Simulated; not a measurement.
## A trial form of Cd2O

Computed with an electronic-structure code, DFT PBE, scalar-relativistic, plane waves, PAW. Cutoff 420 eV, Gaussian smearing, Γ-centred meshes. Cell and atoms relax first on a coarse mesh, the cell is then made exact in the group found at 0.06 to 0.08 Å, and last on a converged mesh; the steps can't lower the symmetry of their start. No spin polarisation.

The guess for Cd2O was proposed by analogy with related compounds (P-3m1, No. 164). Its size is a guess.

```
Cd O
1.0
     3.35000    0.00000    0.00000
    -1.67500    2.90119    0.00000
     0.00000    0.00000   11.17000
Cd O
4 2
Direct
  0.00000 0.00000 0.00000
  0.33333 0.66667 0.75800
  0.66667 0.33333 0.24200
  0.00000 0.00000 0.50000
  0.33333 0.66667 0.12100
  0.66667 0.33333 0.87900
```

The zero of energy is the elements' standard structures at the same level (O₂ as a molecule); no fitted shifts are applied.

Problem. What does it relax into?

Solution. The symmetry stays P-3m1 (No. 164). The volume per atom shrinks by 6.9 %, from 18.1 to 16.9 Å³. The shortest distance goes from 2.36 Å (Cd–O) to 2.39 Å (Cd–O). Conventional cell: a = 3.377 Å, c = 10.236 Å. Around Cd on a site of symmetry -3m lie 6 O at 2.39 Å; Cd on a site of symmetry 3m has 3 O at 2.40 Å and 3 Cd at 3.04 Å; Cd on a second site of symmetry -3m is surrounded by 6 Cd at 3.04 Å and 6 Cd at 3.38 Å; O has 6 Cd at 2.39–2.40 Å.

```cif
data_structure
_symmetry_space_group_name_H-M 'P 1'
_symmetry_Int_Tables_number 1
_cell_length_a 3.3773
_cell_length_b 3.3773
_cell_length_c 10.2360
_cell_angle_alpha 90.000
_cell_angle_beta 90.000
_cell_angle_gamma 120.000
_cell_volume 101.11
loop_
_atom_site_label
_atom_site_type_symbol
_atom_site_fract_x
_atom_site_fract_y
_atom_site_fract_z
_atom_site_occupancy
Cd1 Cd 0.00000 0.00000 0.00000 1
Cd2 Cd 0.33333 0.66667 0.72815 1
Cd3 Cd 0.66667 0.33333 0.27185 1
Cd4 Cd 0.00000 0.00000 0.50000 1
O1 O 0.33333 0.66667 0.13469 1
O2 O 0.66667 0.33333 0.86531 1
```

Problem. Give its energy and gap.

Solution.

- Formation energy: −0.64 eV/atom
- Gap on the 12×12×4 mesh of the 6-atom cell: 0 eV (a metal)

A negative formation energy is needed for stability but isn't enough: competing phases decide.

The last run used Gaussian smearing of 0.10 eV. A later test with randomly moved atoms came back to the same energy, though modes that don't fit the test's cell weren't probed.

Wall-clock times with 6 atoms in the input, where recorded: PBE single point (2 runs), 8.6 to 9.8 s each; PBE cell relaxation (2 runs), 23 to 59 s each. They ran on one thread of Intel Xeon Platinum 8488C (Sapphire Rapids). Launch command: `dft run input.yaml --threads 1 --pin off --max-ram 2560MiB --backend cpu --events-out ev --progress --plain --runs-dir out`. This isn't a like-for-like benchmark. The hosts were shared with other jobs. The program was a development build.
